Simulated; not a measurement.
Harmonic thermodynamics of AlAs

Theory: DFT PBE, scalar-relativistic, plane waves, PAW. Plane waves to 420 eV; Γ-centred k mesh 12×12×2; fixed occupations. No spin polarisation. Phonons by linear response, acoustic sum rule imposed.

Equilibrium structure at this level:
Space group P6_3mc (No. 186). a = 4.046 Å, b = 4.046 Å, c = 13.255 Å, α = 90.00°, β = 90.00°, γ = 120.00°
```tsv
atom	site	symmetry	x	y	z
Al	2a	3m.	0.0000	0.0000	0.0937
Al	2b	3m.	0.3333	0.6667	0.3437
As	2a	3m.	0.0000	0.0000	0.4066
As	2b	3m.	0.3333	0.6667	0.1560
```

The structure comes from a generated guess, relaxed at this level; another structure or a mixture of phases may lie lower. The q mesh is coarse, so values between its points are rough. The run warned that its linear response isn't converged on this k mesh, so dielectric tensors, Born charges and infrared intensities are rough, and the frequencies may be too.

Force constants from linear response on a 2×2×1 q mesh, interpolated to a fine mesh.

Phonon density of states, in bins of 10 cm⁻¹:
bin centre (cm⁻¹), share of modes (%) and a bar:
```
       -5        0.0
        5        0.0
       15        0.1
       25        0.2 #
       35        0.5 #
       45        0.8 ##
       55        1.3 ###
       65        2.3 #####
       75        4.6 ###########
       85        6.1 ##############
       95        5.8 ##############
      105        3.8 #########
      115        3.6 ########
      125        3.2 #######
      135        2.7 ######
      145        0.7 ##
      155        0.8 ##
      165        1.2 ###
      175        2.0 #####
      185        4.1 ##########
      195        5.5 #############
      205        0.7 ##
      215        0.0
      225        0.0
      235        0.0
      245        0.0
      255        0.0
      265        0.0
      275        0.0
      285        0.0
      295        0.0
      305        0.0
      315        7.7 ##################
      325       12.8 ##############################
      335       12.3 #############################
      345        5.7 #############
      355        4.3 ##########
      365        4.6 ###########
      375        2.4 ######
      385        0.0
```

Question: What is the zero-point energy per atom?

Answer: 42.5 meV.

Question: How large are the vibrational entropy and heat capacity at 300 K?

Answer: S = 3.40 k_B and C_V = 2.66 k_B per atom, 89 % of the Dulong–Petit value.

Question: Tabulate them against temperature.

Answer:
```tsv
T (K)	F_vib (meV/atom)	S (k_B/atom)	C_V (k_B/atom)
100	39.1	1.06	1.44
200	24.0	2.38	2.34
300	-1.1	3.40	2.66
400	-33.9	4.19	2.80
500	-72.9	4.82	2.87
600	-116.8	5.35	2.91
700	-164.9	5.80	2.93
800	-216.6	6.19	2.95
900	-271.5	6.54	2.96
1000	-329.2	6.85	2.97
```

The PBE phonon run behind this took 11 min of wall time on 4 threads of Arm Neoverse V1, with a peak memory of 3.1 GiB. The command was `dft run input.yaml --threads 4 --pin off --max-ram 8192MiB --backend cpu --events-out ev --progress --plain --runs-dir out`. The host was shared with other jobs. The program was a development build.
